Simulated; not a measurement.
The system is PtRh.

```
Rh Pt
1.0
     0.00000    2.43486    2.43486
     2.43486    0.00000    2.43486
     2.43486    2.43486    0.00000
Rh Pt
1 1
Direct
  0.50000 0.50000 0.50000
  0.00000 0.00000 0.00000
```

The cell was built by a generator and needn't be a form met in nature.

* Program: an electronic-structure code
* Task: relaxation of cell and atoms
* Functional: PBE
* Dispersion: D3(BJ)
* Potentials or basis: built-in PAW
* Cutoff: 420 eV (not typed: the program's choice for these potentials)
* k mesh: 9 × 9 × 9
* Occupations: fermi-dirac, width 0.05 eV
* Spin: no spin polarisation

At the start: volume 14.44 Å³/atom.

Problem. How do energy, volume and symmetry change on relaxing?

Solution. It ends after 5 steps and the volume is 16.75 Å³/atom (+16.0 %); space group Fm-3m (No. 225, to 0.05 Å).

The path:
```
step  energy change (eV)  largest force (eV/Å)  volume (Å³)
   1              0.0000                0.0000        28.87
   2             -0.5430                0.0000        33.30
   3             -0.5436                0.0000        33.45
   4             -0.5437                0.0000        33.50
   5             -0.5466                0.0000        33.50
```

Final structure:
```
Rh Pt
1.0
     0.00000    2.55858    2.55858
     2.55858    0.00000    2.55858
     2.55858    2.55858    0.00000
Rh Pt
1 1
Cartesian
  2.5586 2.5586 2.5586
  0.0000 0.0000 0.0000
```

Caveat: the volume moved by over 15 %; the plane-wave basis is chosen anew once the cell has moved, so the energies of steps on either side of that aren't comparable; pairwise dispersion overbinds metals, which lowers pressure and volume.

Cost: the PBE+D3(BJ) cell relaxation behind this (2 atoms in its input) took 4.5 s (wall time) on 2 threads of AMD EPYC 7R43 (Zen 3), with a peak memory of 0.38 GiB. The command was `dft run input.yaml --threads 2 --pin off --max-ram 5632MiB --backend cpu --events-out ev --progress --plain --runs-dir out`. The host was shared, and the program was a development build.
